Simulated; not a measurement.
**Is this NbTe2 structure stable?**

It was reached by relaxing an invented guess, and it needn't be the stable form of this composition.

Theory: DFT PBE, scalar-relativistic, plane waves, PAW. Settings of the last relaxation (3-atom cell): 420 eV, 12×12×1 k points, Gaussian smearing of 0.10 eV, collinear spin.

The sheet is periodic along a and b; c holds vacuum.

```yaml
crystal:
  periodic: [true, true, false]
  lattice:
    - [3.69100, 0.00000, 0.00000]
    - [-1.84550, 3.19650, 0.00000]
    - [0.00000, 0.00000, 30.96066]
  atoms:
    - { symbol: Nb, position: [0.00000, 0.00000, 0.29094] }
    - { symbol: Te, position: [0.66667, 0.33333, 0.23121] }
    - { symbol: Te, position: [0.66667, 0.33333, 0.35068] }
```

Formation energies are uncorrected and refer to the elements' standard structures at the same level.

**Question.** These tests were run: energy against the elements; phonons on a 3×3×1 q mesh. What do they show?

**Answer.**

| test | result |
| --- | --- |
| energy against the elements | −0.43 eV/atom |
| phonons on a 3×3×1 q mesh | imaginary modes down to 38i cm⁻¹ |

It fails one test: phonons on a 3×3×1 q mesh. So it isn't even a local minimum.

These runs have no spin–orbit coupling, which can matter for Te. The reference form of Te is held partly by dispersion forces, which this level lacks. The magnetic state reached may not be the lowest. The run for the phonons used a 12×12×1 k mesh and Gaussian smearing of 0.20 eV. The cell carries site moments Nb 0.4 μB.

Wall-clock times, where recorded: PBE single point (3 atoms), 19 s; PBE cell relaxation (3 atoms), 81 s; PBE phonon run, 19 min. They ran on one thread of Intel Xeon Platinum 8488C (Sapphire Rapids). Launch command: `dft run input.yaml --threads 1 --pin off --max-ram 3072MiB --backend cpu --events-out ev --progress --plain --runs-dir out`. Each time covers all that its run computed. The hosts were shared, and the program was a development build.
